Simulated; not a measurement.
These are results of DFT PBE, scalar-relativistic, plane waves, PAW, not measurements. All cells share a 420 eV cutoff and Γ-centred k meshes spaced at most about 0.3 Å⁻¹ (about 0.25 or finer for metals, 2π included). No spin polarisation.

All energies are static (0 K, no zero-point motion).

Two forms of Sn3TeN4 were relaxed alike.

A. Space group C2/m (No. 12), monoclinic, a = 9.628 Å, b = 8.469 Å, c = 6.348 Å, β = 129.2°. Around Sn on a site of symmetry -1 lie 2 N at 2.67 Å, 2 Sn at 3.21 Å and 2 Te at 3.27 Å; Sn on a site of symmetry 2/m has 2 Te at 3.17 Å and 4 Sn at 3.21 Å; Te is surrounded by 6 Sn at 3.17–3.27 Å; N has 1 N at 1.13 Å and 1 Sn at 2.67 Å.

B. Space group Pmm2 (No. 25), orthorhombic, a = 3.391 Å, b = 8.519 Å, c = 5.142 Å. Around Sn on a site of symmetry m lie 2 N at 2.11 Å, 2 N at 2.35–2.36 Å and 2 Te at 3.35 Å; Sn on a site of symmetry mm2 has 4 N at 2.07–2.13 Å; Te has 2 N at 2.19 Å; around N on a site of symmetry m lie 3 Sn at 2.07–2.11 Å; N on a site of symmetry mm2 has 2 Sn at 2.13 Å and 2 Sn at 2.36 Å; 1 more site not described.

Question: Which is lower in energy, and by how much?

Answer: A is lower, by 281 meV/atom. A has space group C2/m (No. 12), 25.1 Å³/atom and no gap on its mesh; B has space group Pmm2 (No. 25), 18.6 Å³/atom and no gap. Counting N or Te atoms around Sn (for each partner element, those within 1.25 times its shortest distance or 1.15 times the sum of covalent radii, where it is the nearest in units of that sum or under 1.3; the shortest distance is added where it is long for a bond; a slash parts the counts of unlike sites), A has Sn 2/4 from 2.7 Å and B has Sn 4/6. A holds N–N pairs as short as in free N₂ molecules (shortest 1.13 Å); in B the shortest N–N distance is 3.24 Å. The lower one is the more open, so pressure narrows the difference. Even the lower one lies +0.29 eV/atom against the reference forms of the elements (uncorrected), so neither is stable at this level. Both come from invented guesses.

Spin–orbit coupling, which can matter for Te, is left out. Cells relaxed within their symmetry can be saddle points.
